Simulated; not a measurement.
# Bi started on a Ba site and Ba started on a Zr site, 3.62 Å apart on the ideal sites in cubic perovskite BaZrO3, 40 atoms, charge 0

All numbers come from an electronic-structure code (PAW, plane waves, no spin–orbit coupling) at the single k point (¼, ¼, ¼) without its symmetry partners. The atoms were relaxed with PBEsol in a fixed cell; other functionals are single points on those atoms unless said otherwise. The valence top and gap of the host come from its small cell on a dense mesh, with the band extrema sought between the mesh points, lined up by the mean potential, PBEsol gap 3.17 eV, r²SCAN gap 3.78 eV.

Relaxed structure:

```xyz
40
Lattice="8.3620 0.0000 0.0000 0.0000 8.3620 0.0000 0.0000 0.0000 8.3620" Properties=species:S:1:pos:R:3 pbc="T T T"
Ba    8.1664    8.2075    8.2316
Ba    8.2590    8.2642    4.2481
Ba    8.2196    4.2998    8.2629
Ba    8.2674    4.1319    4.2041
Ba    4.2835    8.2391    8.2932
Ba    4.2144    8.2579    4.1543
Ba    4.2229    4.2383    8.2352
Ba    1.9209    1.9215    1.7664
Bi    3.8727    3.8566    3.7583
Zr    2.0986    2.0382    6.1894
Zr    2.0741    6.2503    2.0835
Zr    2.0818    6.2933    6.2607
Zr    6.2810    2.0651    2.0781
Zr    6.2095    2.0762    6.2408
Zr    6.2574    6.1934    2.1028
Zr    6.2100    6.2160    6.2016
O     1.9687    2.9624    7.9878
O     2.6176    2.0399    4.2486
O     2.1524    6.0392    0.0116
O     1.9816    6.5808    4.2544
O     6.5393    2.0047    0.0245
O     5.8445    2.1831    4.2332
O     6.2185    6.3378    8.3604
O     6.4264    6.2687    4.1818
O     8.1220    1.9254    2.7305
O     8.3601    2.0838    6.0050
O     0.0293    6.5346    1.9982
O     8.3469    6.2437    6.3880
O     4.3056    2.6931    2.0097
O     4.1937    1.9399    6.6390
O     4.2487    5.7886    2.2387
O     4.1751    6.4200    6.2809
O     2.7676    8.0839    2.0155
O     1.9937    0.0336    6.6222
O     2.0191    4.2831    2.6726
O     2.1843    4.2139    5.9849
O     6.0128    8.3408    2.1208
O     6.3529    8.3395    6.2375
O     6.6585    4.1964    2.0068
O     6.2762    4.1722    6.3972
```

Chemical potentials μ are those of reference phases of the elements at zero temperature by the same functional (the usual solids, diamond for C, grey Sn, and the molecules H2, N2, O2, F2, Cl2, Br2 and S8).

```
functional  E(defect) − E(host) − Σ nμ + q·E_VBM (eV)  monopole (eV)  alignment (eV)  formation energy at E_F = VBM (eV)  moment (μB)            wall time, shared host
    PBEsol                                      11.90           0.00            0.00                               11.90          1.0  63 s on NVIDIA H100 (relaxation)
```

Q: Estimate the formation energy and moment that r²SCAN gives on these atoms.

A: 13.44 eV at E_F = VBM, moment 1.0 μB.

r²SCAN one-electron levels near the gap (the ten most localised at most), from the host's valence top:

```tsv
level (eV)	spin	filling	atoms sharing it	element of the atom with most weight
-0.25	down	1.00	17.1	spread
-0.21	up	1.00	21.2	spread
-0.19	down	1.00	20.3	spread
-0.12	down	1.00	14.4	spread
-0.11	up	1.00	14.2	spread
0.02	up	1.00	11.0	O
0.04	down	1.00	11.1	O
0.14	up	1.00	11.3	O
0.17	down	1.00	11.8	O
0.72	down	0.00	3.9	O
```

All elements are taken at their own reference at once; growth conditions shift these energies, within the limits that competing phases set.

The ideal cubic host may itself distort, and that gain is in these energies.

One k point and a cell of this size can leave errors of several tenths of an eV in such numbers.
